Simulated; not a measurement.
ZnCd₂SeS₂ (Imm2) at 2 levels of theory

One geometry, relaxed with PBE; plane waves with PAW potentials, scalar-relativistic. No spin polarisation. Gaps are the least over mesh and band path; pressure is positive in compression.

```yaml
crystal:
  lattice:
    - [-2.06885, 6.17949, 2.94412]
    - [2.06885, -6.17949, 2.94412]
    - [2.06885, 6.17949, -2.94412]
  atoms:
    - { symbol: Zn, position: [0.98431, 0.98431, 0.00000] }
    - { symbol: Cd, position: [0.33929, 0.00751, 0.33177] }
    - { symbol: Cd, position: [0.67574, 0.00751, 0.66823] }
    - { symbol: Se, position: [0.22248, 0.72248, 0.50000] }
    - { symbol: S, position: [0.60477, 0.76409, 0.84068] }
    - { symbol: S, position: [0.92341, 0.76409, 0.15932] }
```

```csv
level,cutoff (eV),k mesh,gap (eV),pressure (GPa)
PBE,420,8×8×8,1.03,0.0
```

What comes out on the same cell with PBEsol?

```csv
level,cutoff (eV),k mesh,gap (eV),pressure (GPa)
PBEsol,420,8×8×8,0.90,-2.9
```

It was reached by relaxing an invented guess, and it needn't be the stable form of this composition.

Timing: 4 of the runs behind this (inputs of 6 atoms) took 41 s to 4.6 min of wall time each, on one thread of Intel Xeon Platinum 8488C (Sapphire Rapids). The hosts were shared with other jobs. The program was a development build.
